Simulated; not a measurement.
# MnAu₂: settings compared

The command:

```bash
dft run input.yaml --threads 1 --pin off --max-ram 2560MiB --backend cpu --events-out ev --progress --plain --runs-dir out
```

Input:

```yaml
crystal:
  lattice:
    - [0.0, 0.0, 4.00970948]
    - [2.81447809, 0.0, 0.0]
    - [1.40723855, 4.21864457, -2.00485424]
  atoms:
    - { symbol: Mn, position: [0.0, 0.0, 0.0] }
    - { symbol: Au, position: [0.353, 0.647, 0.706] }
    - { symbol: Au, position: [0.647, 0.353, 0.294] }
  symmetry: { tolerance: 0.0003 }
kpoints:
  mp_grid: { grid: [7, 7, 7], shift: [0, 0, 0] }
magnetization:
  spin_polarized: false
scf:
  occupations: { method: gaussian, width: 0.2578 }
hamiltonian:
  pseudopotentials: { kind: paw }
  xc: r2scan
basis:
  ecutwfc: 500
output:
  forces: true
  stress: true
  eigenvalues: true
```

Origin of the cell: a known structure type with other elements, at an estimated volume, so it need not be a known compound.

Output of this run (shortened):

```
SCF iter   1: F=—  HF=-30228.587787 eV  Δρ=2.02e-2  dr2=2.36e-1  dr2_τ=4.37e-2
SCF iter   2: F=—  HF=-30228.651666 eV  Δρ=2.62e-2  dr2=2.75e-1  dr2_τ=1.04e-2
SCF iter   3: F=—  HF=-30228.630373 eV  Δρ=7.98e-3  dr2=1.57e-2  dr2_τ=1.27e-3
SCF iter   4: F=—  HF=-30228.633248 eV  Δρ=3.08e-3  dr2=2.06e-3  dr2_τ=1.56e-4
SCF iter   5: F=—  HF=-30228.633872 eV  Δρ=1.67e-3  dr2=6.00e-4  dr2_τ=2.03e-5
SCF iter   6: F=—  HF=-30228.634051 eV  Δρ=1.21e-3  dr2=3.46e-4  dr2_τ=6.44e-6
SCF iter   7: F=—  HF=-30228.634152 eV  Δρ=4.09e-4  dr2=4.41e-5  dr2_τ=1.65e-6
SCF iter   8: F=—  HF=-30228.634187 eV  Δρ=4.81e-4  dr2=1.10e-4  dr2_τ=1.27e-6
SCF iter   9: F=—  HF=-30228.634180 eV  Δρ=7.91e-5  dr2=1.28e-6  dr2_τ=5.01e-8
SCF iter  10: F=—  HF=-30228.634181 eV  Δρ=6.15e-5  dr2=1.44e-6  dr2_τ=2.61e-8
SCF iter  11: F=-30228.634181 eV  HF=-30228.634181 eV  Δρ=1.62e-5  dr2=5.41e-8  dr2_τ=3.67e-9
SCF 1 converged in 11 iterations: F = -30228.634181 eV  dr2 = 5.41e-8
SCF converged after 11 iterations
Free energy (F): -30228.634181 eV
Harris-Foulkes:  -30228.634181 eV  (|F-HF|=4.34e-8)
Internal energy: -30228.432875 eV  (E = F + TS)
E sigma→0 (E₀):  -30228.533528 eV
Entropy (-TS):   -0.201306 eV (-67.102 meV/atom)
Fermi energy:    19.313813 eV
--- Per-component energies (eV) ---
  E_band       = -700.790457
  E_kinetic    = 1515.548062
  E_local      = -5315.143980  (includes V_loc(G=0)·N_el)
  E_nonlocal   = 393.172031
  E_hartree    = 2246.084546
  E_xc         = -545.985264
  E_vxc        = -775.509443  (∫ρ·V_xc dr)
  E_paw        = -20771.164024  (= ΣΔE_a)
  E_vpaw       = -1064.138235  (= ΣTr[D̂ρ^β])
  E_aug_tail   = 0.001533  (compensation charges beyond the density's cutoff)
  E_vtau       = 53.102196  (kinetic-family band-sum trace: ∫τ·v_τ [+ j·A + Jᵃ·Aᵃ] dr)
  E_ewald      = -7750.310088
  E_core_change = -0.635691  (= ΣΔE_core)
  E_smearing   = -0.201306  (= −TS)
  Σ components = -30228.634181   (vs F -30228.634181, Δ=0.00e0)
--- Forces (eV/Å), atoms counted from 1 ---
  atom   1  Mn    -0.000000     0.000000    -0.000000
  atom   2  Au     0.000000    -2.985077    -0.000000
  atom   3  Au    -0.000000     2.985077     0.000000
  max |Σ_I F_I| component: 4.44e-16 eV/Å
--- Stress (GPa, compression-positive) ---
       -7.237768      -0.000001      -0.000000
       -0.000001      10.864678       0.000001
       -0.000000       0.000001      -8.299099
  P = ⅓ Tr σ = -1.5574 GPa (-15.574 kbar)
```

The same input was run again with these changes:

1. `basis.ecutrho_ratio` default → 4
2. `kpoints.mp_grid.grid` [7, 7, 7] → [2, 2, 2]; `hamiltonian.hubbard` default → { sites: [{ species: Au, l: d, u_eff: 4.0 }], double_counting: fll }
3. `basis.ecutwfc` 500 → "450 eV"
4. `kpoints.mp_grid.grid` [7, 7, 7] → [1, 1, 1]; `scf.max_iter` default → 75

```json
{"run": "base", "end": "converged", "SCF iterations": "11", "P (GPa)": "-1.56", "max force component (eV/Å)": "2.985", "moment (μB)": "–", "ΔE(σ→0) (meV/atom)": "0"}
{"run": "1", "end": "converged", "SCF iterations": "11", "P (GPa)": "-1.56", "max force component (eV/Å)": "2.985", "moment (μB)": "–", "ΔE(σ→0) (meV/atom)": "0.00"}
{"run": "2", "end": "converged", "SCF iterations": "18", "P (GPa)": "8.88", "max force component (eV/Å)": "2.813", "moment (μB)": "–", "ΔE(σ→0) (meV/atom)": "–"}
{"run": "3", "end": "converged", "SCF iterations": "11", "P (GPa)": "-1.57", "max force component (eV/Å)": "2.985", "moment (μB)": "–", "ΔE(σ→0) (meV/atom)": "1.83"}
{"run": "4", "end": "converged", "SCF iterations": "9", "P (GPa)": "-27.98", "max force component (eV/Å)": "0.048", "moment (μB)": "–", "ΔE(σ→0) (meV/atom)": "-2603.69"}
```

Energies are compared only where functional, datasets, charge and starting cell are the same.

Not properties of the system: run 2 (too coarse or loose: `kpoints.mp_grid.grid` = [2, 2, 2]), run 4 (one k-point for a small cell).

Caveats of the base run: no spin polarisation, so a magnetic state may lie lower; no spin-orbit coupling, though heavy elements are present; the k mesh is coarse if the cell is a metal; wide smearing.

Run 3: the cutoff lies below the datasets' advice.

The base run took 13 s on 1 thread of Arm Neoverse V2, on a shared host, peak memory 0.49 GiB, from the program's own first density.
